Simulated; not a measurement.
An input:

```yaml
crystal:
  lattice:
    - [-1.5969863121, 1.5969863121, 1.5969863121]
    - [1.5969863121, -1.5969863121, 1.5969863121]
    - [1.5969863121, 1.5969863121, -1.5969863121]
  atoms:
    - { symbol: Al, position: [0.0, 0.0, 0.0] }
hamiltonian:
  xc: pbe
  pseudopotentials:
    kind: paw
    paw:
      Al: "pseudopotentials/Al.paw"
basis:
  ecutwfc: 420
  fft_grid_basis: typed
kpoints:
  mp_grid: { grid: [15, 15, 15], shift: [0, 0, 0] }
magnetization:
  spin_polarized: false
scf:
  occupations: { method: fermi_dirac, width: 0.1 }
  lower_state_search: "off"
output:
  stress: true
```

Output

```
Engine: dft, x86_64-unknown-linux-gnu
Pseudopotentials: kind: paw
Pseudopotential: Al, paw, valence charge 3, recommended cutoff 420 eV (normal) 
Functional definition: PBE
  parameter kappa = 0.804
  parameter beta = 0.06672455060314922
  exchange = pbe_x(kappa = kappa, mu = beta*pi^2/3)
  correlation = pbe_c(beta = beta)
Crystal: 1 atoms, lattice volume = 16.292 Å³
Basis set: ecut = 420 eV, 321 PW (Γ)
Bands: 6, of which v1, the nominal top of the filled ones, is band 2 counted from 1 (1 counted from 0)
Symmetry: 48 space group operations
Space group: Im-3m (ITA 229), of the structure as read, at distance tolerance 2.5e-5 Å
k-points: 120 of 3375
Non-local potential: Al, projectors of the file, l = 0: 2, l = 1: 2, l = 2: 1
PAW form: soft (Blöchl's): semilocal exchange-correlation on the pseudo side does not see the compensation charge
PAW one-centre angular grid: Al, 110 points (default); XC on 64 Gauss nodes
Initial density: superposition of atomic densities (neutral atoms: chi_scale 0, normalization atom), corrected by the library's trained network
Initial wavefunctions: pseudopotential atomic-orbital guess
Functional: x = pbe(κ = 0.804, μ = 0.2195149727645171), c = pbe(β = 0.06672455060314922)
SCF iter   1: F=—  HF=-537.409437 eV  |F-HF|=—  |Δ(HF+E_count)|=         —  Δρ=5.94e-4  dr2=3.86e-5  ethr=1.77e-3  ⟨swp⟩=4.6  Hψ=6259  notcnv=0
SCF iter   2: F=—  HF=-537.409445 eV  |F-HF|=—  |Δ(HF+E_count)|=   7.97e-6  Δρ=2.92e-4  dr2=9.12e-6  ethr=1.29e-6  ⟨swp⟩=1.8  Hψ=1800  notcnv=0
iter 3 did not close the SCF: its close was put off for the readings that it lacked (scf_convergence_deferred on its scf_iter line)
SCF iter   3: F=-537.409448 eV  HF=-537.409448 eV  |F-HF|=5.45e-9  |Δ(HF+E_count)|=   3.60e-6  Δρ=1.11e-5  dr2=1.65e-8  ethr=3.04e-7  ⟨swp⟩=2.0  Hψ=880  notcnv=0
iter 4 did not close the SCF: its close was put off for the readings that it lacked (scf_convergence_deferred on its scf_iter line)
SCF iter   4: F=-537.409448 eV  HF=-537.409448 eV  |F-HF|=8.33e-10  |Δ(HF+E_count)|=   5.10e-9  Δρ=2.98e-6  dr2=4.63e-10  ethr=5.52e-10  ⟨swp⟩=1.8  Hψ=816  notcnv=0
iter 5 did not close the SCF: its close was put off for the readings that it lacked (scf_convergence_deferred on its scf_iter line)
SCF iter   5: F=-537.409448 eV  HF=-537.409448 eV  |F-HF|=1.14e-12  |Δ(HF+E_count)|=  8.74e-10  Δρ=1.23e-7  dr2=8.19e-13  ethr=1.54e-11  ⟨swp⟩=2.0  Hψ=880  notcnv=0
SCF iter   6: F=-537.409448 eV  HF=-537.409448 eV  |F-HF|=0.00e0  |Δ(HF+E_count)|=  1.36e-12  Δρ=2.23e-9  dr2=5.88e-16  ethr=1.00e-12  ⟨swp⟩=1.0  Hψ=1746  notcnv=0
SCF 1 converged in 6 iterations: F = -537.409448 eV  dr2 = 5.88e-16
SCF converged after 6 iterations
Free energy (F): -537.409448 eV
Harris-Foulkes:  -537.409448 eV  (|F-HF|=0.00e0)
Internal energy: -537.395541 eV  (E = F + TS)
E sigma→0 (E₀):  -537.402495 eV
Entropy (-TS):   -0.013908 eV (-13.908 meV/atom)
Fermi energy:    8.076427 eV
--- Per-component energies (eV) ---
  E_band       = 10.943361
  E_kinetic    = 22.896136
  E_local      = 10.127774  (includes V_loc(G=0)·N_el)
  E_nonlocal   = 10.522826
  E_hartree    = 0.067336
  E_xc         = -39.813066
  E_vxc        = -29.048218  (∫ρ·V_xc dr)
  E_paw        = -467.364816  (= ΣΔE_a)
  E_vpaw       = -3.689828  (= ΣTr[D̂ρ^β])
  E_aug_tail   = -0.000002  (compensation charges beyond the density's cutoff)
  E_ewald      = -73.831729
  E_smearing   = -0.013908  (= −TS)
  E_closure    = 0.000000  (closes the sum)
  Σ components = -537.409448   (vs F -537.409448, Δ=0.00e0)
--- Stress (GPa, compression-positive) ---
        2.856523       0.000000      -0.000000
       -0.000000       2.856523       0.000000
       -0.000000       0.000000       2.856523
  P = ⅓ Tr σ = 2.8565 GPa (28.565 kbar)
```

Command:

```sh
dft run input.yaml --threads 1 --pin off --max-ram 3584MiB --backend cpu --events-out ev --progress --plain --runs-dir out
```

On 1 thread of Intel(R) Xeon(R) Platinum 8259CL CPU @ 2.50GHz (Skylake/Cascade Lake) (shared host) this took about 1.3 s of wall time and 1.3 s of CPU time.
